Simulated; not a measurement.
All numbers below come from an electronic-structure code, DFT PBE, scalar-relativistic, plane waves, PAW. Settings: cutoff 420 eV, Γ-centred meshes spaced at most about 0.3 Å⁻¹, and about 0.25 Å⁻¹ or finer for metals (2π included), Gaussian smearing. No spin polarisation in the final relaxations.

These are static total energies at zero pressure.

Two relaxed structures of Ti₂Al:

A.

```xyz
3
Lattice="1.4231 -2.5786 0.0000 1.4231 2.5786 0.0000 0.0000 0.0000 7.0267" Properties=species:S:1:pos:R:3 pbc="T T T"
Ti    0.7115    1.2893    2.3640
Ti    0.7115   -1.2893    4.6628
Al    0.0000    0.0000    0.0000
```

B.

```xyz
3
Lattice="1.4664 0.8466 6.9106 -1.4664 0.8466 6.9106 0.0000 -1.6932 6.9106" Properties=species:S:1:pos:R:3 pbc="T T T"
Ti    0.0000    0.0000    8.0290
Ti    0.0000    0.0000    3.3754
Al    0.0000    0.0000   19.5248
```

Question: Which form is favoured at zero pressure, and by what margin per atom?

Answer: B is lower, by 110 meV/atom. A has space group C222 (No. 21), 17.2 Å³/atom and no gap on its mesh; B has space group R3m (No. 160), 17.2 Å³/atom and no gap. Counting all near atoms (those within 1.25 times the shortest distance at each site; a plus sign parts nearer from farther groups), A has Ti 10, Al 10+4 and B has Ti 12, Al 12. Both come from invented guesses.

Cells relaxed within their symmetry can be saddle points. The R3m cell of Ti2Al came from shaking the C222 one.

Of two of the runs behind this (PBE cell relaxation; inputs of 3 atoms), the shorter took 2.7 min of wall time and the longer 3.2 min, on one thread of Intel Xeon Platinum 8259CL (Skylake/Cascade Lake). Launch command: `dft run input.yaml --threads 1 --pin off --max-ram 2560MiB --backend cpu --events-out ev --progress --plain --runs-dir out`. The hosts were shared, and the program was a development build.
